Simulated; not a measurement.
The cell of Sn2GeO2 is invented: species swapped into a database cell of Ag2PdO2 (Immm, No. 71), with Sn on the Ag sites and Ge on the Pd sites. The dimensions are guesses.

```
CELL_PARAMETERS angstrom
-1.62790 2.46521 5.35645
1.62790 -2.46521 5.35645
1.62790 2.46521 -5.35645
ATOMIC_POSITIONS crystal
Sn 0.35758 0.35758 0.00000
Sn 0.64242 0.64242 0.00000
Ge 0.00000 0.00000 0.00000
O 0.86270 0.36270 0.50000
O 0.13730 0.63730 0.50000
```

Computed with an electronic-structure code, DFT PBE, scalar-relativistic, plane waves, PAW. Cutoff 420 eV, Gaussian smearing, Γ-centred meshes. Cell and atoms relax first on a coarse mesh, the cell is then made exact in the group found at 0.06 to 0.08 Å, and last on a converged mesh; the steps can't lower the symmetry of their start. No spin polarisation.

A guess keeps its type if space group and coordination stay and the shape of the cell changes little (axis ratios within about 15 %, angles within 6°); the volume may change.

**Question.** Does this structure survive the relaxation?

**Answer.** It doesn't keep its type. The symmetry goes from Immm (No. 71) to I4/mmm (No. 139). The volume per atom grows by 2.1 %, from 17.2 to 17.6 Å³. The shortest distance goes from 2.19 Å (Ge–O) to 2.22 Å (Sn–O). Counting neighbours within 15 % of an atom's shortest distance, the start has Ge 4, O 4, Sn 2 and the end Ge 20, O 4, Sn 4. In detail, at the end Sn has 4 O at 2.22 Å and 4 Ge at 3.28 Å; Ge has 8 Sn at 3.28 Å, 4 Ge at 3.69 Å and 8 O at 3.71 Å; around O lie 4 Sn at 2.22 Å, 4 O at 2.61 Å, 4 O at 3.69 Å and 4 Ge at 3.71 Å.

```
Sn Ge O
1.0
    -1.84635    1.84635    6.43955
     1.84635   -1.84635    6.43955
     1.84635    1.84635   -6.43955
Sn Ge O
2 1 2
Direct
  0.34574 0.34574 0.00000
  0.65426 0.65426 0.00000
  0.00000 0.00000 0.00000
  0.75000 0.25000 0.50000
  0.25000 0.75000 0.50000
```

The zero of energy is the elements' standard structures at the same level (O₂ as a molecule); no fitted shifts are applied. The references include grey tin.

**Question.** At what energy does it end?

**Answer.** −0.72 eV/atom. It lies below the elements, which doesn't yet make it stable against other compounds or structures.

The last run used a 12×12×12 mesh for its 5-atom cell and Gaussian smearing of 0.10 eV. The end has Immm (No. 71) at a tolerance of 0.01 Å; the cell shown is made exact in the group found at 0.05 Å. Symmetry constrained the relaxation, so the result can be a saddle point.

Time and hardware: 3 of the runs behind this (inputs of 5 atoms; 1 unconverged or failed) lasted 40 s to 7.1 min of wall time each, on one thread of Intel Xeon at 2.7 GHz. Launch command: `dft run input.yaml --threads 1 --pin off --max-ram 2560MiB --backend cpu --events-out ev --progress --plain --runs-dir out`. The hosts were shared with other jobs. The program was a development build.
